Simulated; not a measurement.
**How far is this Si5GeC6 from the hull?**

Method: DFT PBE, scalar-relativistic, plane waves, PAW. All cells share a 420 eV cutoff and Γ-centred k meshes spaced at most about 0.3 Å⁻¹ (2π included). No spin polarisation.

The zero of energy is the elements' standard structures at the same level; no fitted shifts are applied.

These are static total energies at zero pressure. The reference form of C is held partly by dispersion forces, which this level lacks.

The competitors are the elements and 5 reference phases of this chemical system (from databases or known types: Si7C, Si7Ge, SiC, SiGe, SiGe2), relaxed at the same level; other known phases may be missing.

The candidate was reached from: Si and Ge ordered on zinc blende sites.

```cif
data_structure
_symmetry_space_group_name_H-M 'P3m1'
_symmetry_Int_Tables_number 156
_cell_length_a 3.1238
_cell_length_b 3.1238
_cell_length_c 15.3094
_cell_angle_alpha 90.000
_cell_angle_beta 90.000
_cell_angle_gamma 120.000
_cell_volume 129.38
loop_
_atom_site_label
_atom_site_type_symbol
_atom_site_symmetry_multiplicity
_atom_site_Wyckoff_symbol
_atom_site_fract_x
_atom_site_fract_y
_atom_site_fract_z
_atom_site_occupancy
Si1 Si 1 a 0.00000 0.00000 0.87345 1
Si2 Si 1 b 0.33333 0.66667 0.70854 1
Si3 Si 1 c 0.66667 0.33333 0.54364 1
Si4 Si 1 a 0.00000 0.00000 0.37868 1
Si5 Si 1 c 0.66667 0.33333 0.03819 1
Ge1 Ge 1 b 0.33333 0.66667 0.20770 1
C1 C 1 a 0.00000 0.00000 0.99743 1
C2 C 1 b 0.33333 0.66667 0.83251 1
C3 C 1 c 0.66667 0.33333 0.66761 1
C4 C 1 a 0.00000 0.00000 0.50270 1
C5 C 1 b 0.33333 0.66667 0.33850 1
C6 C 1 c 0.66667 0.33333 0.16105 1
```

Task: Into what would it decompose?

Result: Its formation energy is -0.085 eV/atom. The lowest competing mixture at this composition is this:

```
phase       space group             source  share of atoms  ΔE_f (eV/atom)
   Ge                 -            element          0.0833         -0.0032
    C                 -            element          0.0833         -0.0002
  SiC  P6_3mc (No. 186)  Materials Project          0.8333          -0.204
```

The lowest database cells of Ge (-0.0032) and C (-0.0002) lie slightly below the reference, hence the non-zero entries.

The mixture lies at -0.170 eV/atom, and the candidate lies 85 meV/atom above it. The candidate matches no cell in the subsets of the Crystallography Open Database and the Materials Project at hand. It is metastable at best. Checks: no imaginary mode at Γ (other wave vectors untested).
